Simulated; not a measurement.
**Calculated with an electronic-structure code: TiP, settings compared**

The command:

```bash
dft run input.yaml --threads 1 --pin off --max-ram 2560MiB --backend cpu --events-out ev --progress --plain --runs-dir out
```

Input:

```yaml
crystal:
  lattice:
    - [0.0, 2.8129404, 2.8129404]
    - [2.8129404, 0.0, 2.8129404]
    - [2.8129404, 2.8129404, 0.0]
  atoms:
    - { symbol: Ti, position: [0.0, 0.0, 0.0] }
    - { symbol: P, position: [0.25, 0.25, 0.25] }
kpoints:
  mp_grid: { grid: [6, 6, 6], shift: [0, 0, 0] }
magnetization:
  spin_polarized: true
scf:
  occupations: { method: fermi_dirac, width: 0.0954 }
hamiltonian:
  pseudopotentials: { kind: paw }
  xc: pbe
  hubbard:
    projectors: all-electron-ortho-atomic
    sites: [{ species: Ti, l: d, u_eff: 2.19 }]
basis:
  ecutwfc: 420
output:
  forces: true
  stress: true
  eigenvalues: true
  write_density: true
  write_potential: true
  elf: true
  volumetric_format: npy
```

Origin of the cell: a known structure type with other elements, at an estimated volume, so it need not be a known compound.

Output of this run (shortened):

```
SCF iter   1: F=—  HF=-3254.517970 eV  Δρ=2.62e-2  dr2=1.67e0  dr2_m=0.00e0  M=0.000 μB ∫|m|=0.000 μB
SCF iter   2: F=—  HF=-3252.907334 eV  Δρ=5.08e-2  dr2=4.23e-1  dr2_m=7.29e-1  M=1.712 μB ∫|m|=1.712 μB
SCF iter   3: F=—  HF=-3254.155429 eV  Δρ=2.37e-2  dr2=5.15e-1  dr2_m=1.02e-1  M=0.878 μB ∫|m|=0.937 μB  defer=3
SCF iter   4: F=—  HF=-3254.223189 eV  Δρ=1.81e-2  dr2=2.84e-1  dr2_m=4.74e-2  M=0.869 μB ∫|m|=0.957 μB
SCF iter   5: F=—  HF=-3254.318153 eV  Δρ=6.19e-3  dr2=3.99e-2  dr2_m=2.62e-3  M=0.783 μB ∫|m|=0.960 μB
[… 12 lines left out …]
SCF iter  18: F=—  HF=-3254.351622 eV  Δρ=5.33e-5  dr2=9.51e-6  dr2_m=0.00e0  M=0.000 μB ∫|m|=0.000 μB
SCF iter  19: F=—  HF=-3254.351624 eV  Δρ=7.00e-5  dr2=1.12e-5  dr2_m=0.00e0  M=0.000 μB ∫|m|=0.000 μB
SCF iter  20: F=—  HF=-3254.351623 eV  Δρ=1.52e-5  dr2=7.96e-7  dr2_m=0.00e0  M=0.000 μB ∫|m|=0.000 μB
SCF iter  21: F=—  HF=-3254.351623 eV  Δρ=5.63e-6  dr2=1.16e-7  dr2_m=0.00e0  M=0.000 μB ∫|m|=0.000 μB
SCF iter  22: F=-3254.351623 eV  HF=-3254.351623 eV  Δρ=2.72e-6  dr2=2.03e-8  dr2_m=0.00e0  M=0.000 μB ∫|m|=0.000 μB
SCF 1 converged in 22 iterations: F = -3254.351623 eV  dr2 = 2.03e-8
SCF converged after 22 iterations
Magnetization: 0.0000 μB (8.5000 up, 8.5000 down)
Absolute magnetization: 0.0000 μB (∫|ρ↑−ρ↓|)
Spin contamination: 0.0000 ħ² per cell (⟨S²⟩ above its minimum at these occupations)
Per-site moments (μB) at R_I (Å): [(0.0, 1.004882), (0.0, 1.004882)]
Free energy (F): -3254.351623 eV
Harris-Foulkes:  -3254.351623 eV  (|F-HF|=1.47e-8)
Internal energy: -3254.307067 eV  (E = F + TS)
E sigma→0 (E₀):  -3254.329345 eV
Entropy (-TS):   -0.044556 eV (-22.278 meV/atom)
Fermi energy:    7.907789 eV
--- Per-component energies (eV) ---
  E_band       = -227.428723
  E_kinetic    = 340.095479
  E_local      = -1246.340477  (includes V_loc(G=0)·N_el)
  E_nonlocal   = 42.004111
  E_hartree    = 497.387269
  E_xc         = -158.212627
  E_vxc        = -181.589519  (∫ρ·V_xc dr)
  E_hubbard    = 1.985663  (on-site DFT+U / exact-exchange correction)
  E_vhub       = 1.048394  (the Hubbard potential's part of the band-sum identity)
  E_paw        = -1616.453901  (= ΣΔE_a)
  E_vpaw       = -177.426715  (= ΣTr[D̂ρ^β])
  E_aug_tail   = 0.000135  (compensation charges beyond the density's cutoff)
  E_ewald      = -1114.772720
  E_smearing   = -0.044556  (= −TS)
  Σ components = -3254.351623   (vs F -3254.351623, Δ=0.00e0)
--- Forces (eV/Å), atoms counted from 1 ---
  atom   1  Ti     0.000000    -0.000000    -0.000000
  atom   2  P      0.000000    -0.000000     0.000000
  max |Σ_I F_I| component: 3.70e-16 eV/Å
--- Stress (GPa, compression-positive) ---
       -1.470807      -0.000000      -0.000000
       -0.000000      -1.470807       0.000000
       -0.000000       0.000000      -1.470807
  P = ⅓ Tr σ = -1.4708 GPa (-14.708 kbar)
Occupation matrices written to <dir>
```

The same input was run again with these changes:

1. `scf.occupations.method` fermi_dirac → methfessel_paxton; `scf.occupations.width` 0.0954 → 0.001
2. `scf.occupations.width` 0.0954 → default; `scf.occupations.method` fermi_dirac → tetrahedron
3. `hamiltonian.hubbard` { projectors: all-electron-ortho-atomic, sites: [{ species: Ti, l: d, u_eff: 2.19 }] } → { sites: [{ species: Ti, l: d, u_eff: 3.0 }], double_counting: fll }
4. `hamiltonian.pseudopotentials` { kind: paw } → { kind: nc, accuracy: standard }; `basis.ecutwfc` 420 → "300 eV"

| run | end | SCF iterations | P (GPa) | max force component (eV/Å) | moment (μB) | ΔE(σ→0) (meV/atom) |
| --- | --- | --- | --- | --- | --- | --- |
| base | converged | 22 | -1.47 | 0.000 | 0.00 | 0 |
| 1 | converged | 13 | 0.66 | 0.000 | 0.97 | 21.54 |
| 2 | converged | 55 | 0.67 | 0.000 | 1.00 | 22.05 |
| 3 | converged | 23 | 3.69 | 0.017 | 1.00 | – |
| 4 | converged | 13 | -1.31 | 0.000 | 0.00 | – |

Energies are compared only where functional, datasets, charge and starting cell are the same.

Not properties of the system: run 4 (too coarse or loose: `basis.ecutwfc` = "300 eV").

Caveats of the base run: no moments, though an odd count or open d shells may carry them; spin is on but no moment was typed; the k mesh is coarse if the cell is a metal.

Run 1: one start, so the magnetic state may not be the lowest.
Run 2: forces and stress under tetrahedra may miss the slope of the energy; one start, so the magnetic state may not be the lowest.
Run 3: one start, so the magnetic state may not be the lowest.
Run 4: the cutoff lies below the datasets' advice.

Time of the base run: 12 s of wall time on 1 CPU thread(s) of a shared host, from the program's own first density.
